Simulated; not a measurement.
Simulated. Plane-wave DFT: an element X is put into a periodic supercell of the crystal below and the atoms relax. X is one of the candidates, and is told by the neutral defect's formation energy over the elements (uncorrected), its moments where the run had spin, and its relaxed neighbours, eight at most.

```
cell
1.0
     0.0000    3.8300    3.8300
     3.8300    0.0000    3.8300
     3.8300    3.8300    0.0000
La Os
2 4
Direct
  0.7500 0.7500 0.7500
  0.5000 0.5000 0.5000
  0.1250 0.1250 0.1250
  0.6250 0.1250 0.1250
  0.1250 0.6250 0.1250
  0.1250 0.1250 0.6250
```

host atoms in supercell: 24
functional: PBEsol
wave cutoff: 420 eV
k mesh: 3, 3, 3
k shift: 0, 0, 0 mesh steps
gaussian smearing: 0.05 eV
start displacement: 0.05 angstrom
electrons started on: no chosen atoms
candidate elements: C, Na, Al, S, Se, Nb
found formation energy: 0.571 eV
found largest move from host sites: 1.742 angstrom

| supercell vector | supercell times a (host cell vectors) | supercell times b (host cell vectors) | supercell times c (host cell vectors) |
| --- | --- | --- | --- |
| A | -1 | -1 | 1 |
| B | 1 | -1 | 1 |
| C | -1 | 1 | 1 |

```
change element   change kind  change place a (host cell vectors)  change place b (host cell vectors)  change place c (host cell vectors)
             X  interstitial                              -0.875                             -0.5833                              1.7083
```

| found neighbour element | found neighbour distance (angstrom) |
| --- | --- |
| Os | 1.937 |
| Os | 1.943 |
| Os | 1.943 |
| Os | 2.103 |
| La | 2.606 |

Task: Which element is X?

Result: C.

Caveats: one random start near the defect, so other minima are possible; the supercell is small.

Wall-clock times: PBEsol single point (24 atoms), 4.3 s; PBEsol cell relaxation (6 atoms), 9.6 s; PBEsol relaxation (25 atoms), 11 min. They ran on 8 threads of Arm Neoverse V2. Launch command: `dft run input.yaml --threads 8 --pin off --max-ram 14336MiB --backend cpu --events-out ev --progress --plain --runs-dir out`. Each time covers all that its run computed. The machines were shared, and the program was a development build.
